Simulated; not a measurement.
## Ga5Sb2As3: balancing the decomposition

The calculation used an electronic-structure code, DFT PBE, scalar-relativistic, plane waves, PAW. Settings: cutoff 420 eV, Γ-centred meshes spaced at most about 0.3 Å⁻¹, and about 0.25 Å⁻¹ or finer for metals (2π included), Gaussian smearing. No spin polarisation.

Formation energies are uncorrected and refer to the elements' standard structures at the same level.

Temperature and zero-point effects are left out. For metals, differences of a few meV/atom aren't resolved. These runs have no spin–orbit coupling, which can matter for Sb. The reference form of As is held partly by dispersion forces, which this level lacks.

A trial structure of Ga5Sb2As3 (reached from: Sb and As ordered on zinc blende sites; relaxed: space group I-4m2 (No. 119), a = 4.198 Å, c = 29.688 Å) has a formation energy of -0.250 eV/atom. At its composition the lowest mixture among the elements and 8 reference phases computed alike (others may be missing) consists of these:

```json
{"phase": "GaAs (F-43m)", "source": "COD", "ΔE_f (eV/atom)": "-0.352"}
{"phase": "GaSb (F-43m)", "source": "COD", "ΔE_f (eV/atom)": "-0.166"}
```

Problem. Write the balanced decomposition and find its energy per atom, per formula unit and per mole of formula units.

Solution. Balancing Ga, Sb and As gives Ga5Sb2As3 → 3 GaAs + 2 GaSb. The left side holds 10 atoms, and the products take 6/10 (GaAs) and 4/10 (GaSb) of them. The mixture therefore lies at 6/10 × (-0.352) + 4/10 × (-0.166) = -0.278 eV/atom. The reaction energy is -0.278 − (-0.250) = -0.028 eV/atom. Times 10 atoms that is -0.280 eV per Ga5Sb2As3, and times 96.485 it is -27 kJ per mole of Ga5Sb2As3. Decomposition is downhill, so the trial structure is unstable against this mixture. A margin this small is within the errors of the functional.
